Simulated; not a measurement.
**Hf3Ge: from a trial structure to a relaxed crystal**

Theory: DFT PBE, scalar-relativistic, plane waves, PAW.

The start puts Hf3Ge on the Cu3Au (L1_2) structure type (Pm-3m, No. 221), with Ge in place of Au, Hf in place of Cu, at a guessed volume.

The final relaxation ran on this input, with the default PAW datasets:

```yaml
crystal:
  lattice:
    - [4.3178506733, 0.0, 0.0]
    - [0.0, 4.3178506733, 0.0]
    - [0.0, 0.0, 4.3178506733]
  atoms:
    - { symbol: Hf, position: [0.0, 0.5, 0.5] }
    - { symbol: Hf, position: [0.5, 0.0, 0.5] }
    - { symbol: Hf, position: [0.5, 0.5, 0.0] }
    - { symbol: Ge, position: [0.0, 0.0, 0.0] }
basis:
  ecutwfc: 420
kpoints:
  mp_grid: { grid: [12, 12, 12] }
hamiltonian:
  xc: pbe
scf:
  occupations: { method: gaussian, width: 0.1 }
output:
  forces: true
  stress: true
  eigenvalues: true
relax:
  adjacent_minimum: "off"
  f_tol: 0.01
  max_steps: 80
  cell: { stress_tol: 0.05 }
```

Launched as:

```bash
dft run input.yaml --threads 1 --pin off --max-ram 2560MiB --backend cpu --events-out ev --progress --plain --runs-dir out
```

It took 95 s on 1 thread of Intel(R) Xeon(R) Platinum 8488C (Sapphire Rapids) (shared host), peak memory 0.6 GiB.

End of the output:

```
SCF converged after 5 iterations
Free energy (F): -51460.104841 eV
Harris-Foulkes:  -51460.104841 eV  (|F-HF|=0.00e0)
Internal energy: -51460.091552 eV  (E = F + TS)
E sigma→0 (E₀):  -51460.098196 eV
Entropy (-TS):   -0.013289 eV (-3.322 meV/atom)
Fermi energy:    19.467816 eV
--- Per-component energies (eV) ---
  E_band       = 83.768494
  E_kinetic    = 1389.564226
  E_local      = -17204.889628  (includes V_loc(G=0)·N_el)
  E_nonlocal   = -3313.731383
  E_hartree    = 8064.453021
  E_xc         = -977.945960
  E_vxc        = -866.286710  (∫ρ·V_xc dr)
  E_paw        = -22804.904522  (= ΣΔE_a)
  E_vpaw       = 3950.205456  (= ΣTr[D̂ρ^β])
  E_aug_tail   = 0.000328  (compensation charges beyond the density's cutoff)
  E_ewald      = -16612.637634
  E_smearing   = -0.013289  (= −TS)
  E_closure    =  0.000000  (closes the sum)
  Σ components = -51460.104841   (vs F -51460.104841, Δ=0.00e0)
--- Forces (eV/Å), atoms counted from 1 ---
  atom   1  Hf     0.00000000     0.00000000     0.00000000
  atom   2  Hf     0.00000000     0.00000000     0.00000000
  atom   3  Hf     0.00000000     0.00000000     0.00000000
  atom   4  Ge     0.00000000     0.00000000     0.00000000
  max |Σ_I F_I| component: 2.87e-29 eV/Å
--- Stress (GPa, compression-positive) ---
       -0.008822       0.000000       0.000000
        0.000000      -0.008822       0.000000
        0.000000       0.000000      -0.008822
  P = ⅓ Tr σ = -0.0088 GPa (-0.088 kbar)
--- Relaxed structure (3 steps of the walk, 2 accepted, 1 SCFs on fresh bases) ---
  F+E_penalty+E_count = -51460.10484094 eV   max|allowed force component| = 7.560e-30 eV/Å   (the final SCF, on the basis selected at the relaxed cell)
  cell:  # Å, volume = 80.0710 Å³
    - [4.310143, 0.000000, 0.000000]
    - [0.000000, 4.310143, 0.000000]
    - [0.000000, 0.000000, 4.310143]
  atoms:
    - { symbol: Hf, position: [0.000000, 0.5, 0.5] }
    - { symbol: Hf, position: [0.5, 0.000000, 0.5] }
    - { symbol: Hf, position: [0.5, 0.5, 0.000000] }
    - { symbol: Ge, position: [0.000000, 0.000000, 0.000000] }
```

Total energies depend on the potentials used, so only differences within one code and one set of settings carry meaning.

The result has space group Pm-3m (No. 221). Hf is coordinated by 4 Ge at 3.05 Å and 8 Hf at 3.05 Å; around Ge lie 12 Hf at 3.05 Å.

Against the elements it lies at -0.26 eV/atom. The zero of energy is the elements' standard structures at the same level; no fitted shifts are applied.

For metals, differences of a few meV/atom aren't resolved. Spin–orbit coupling is left out.

Symmetry constrained the relaxation, so the result can be a saddle point.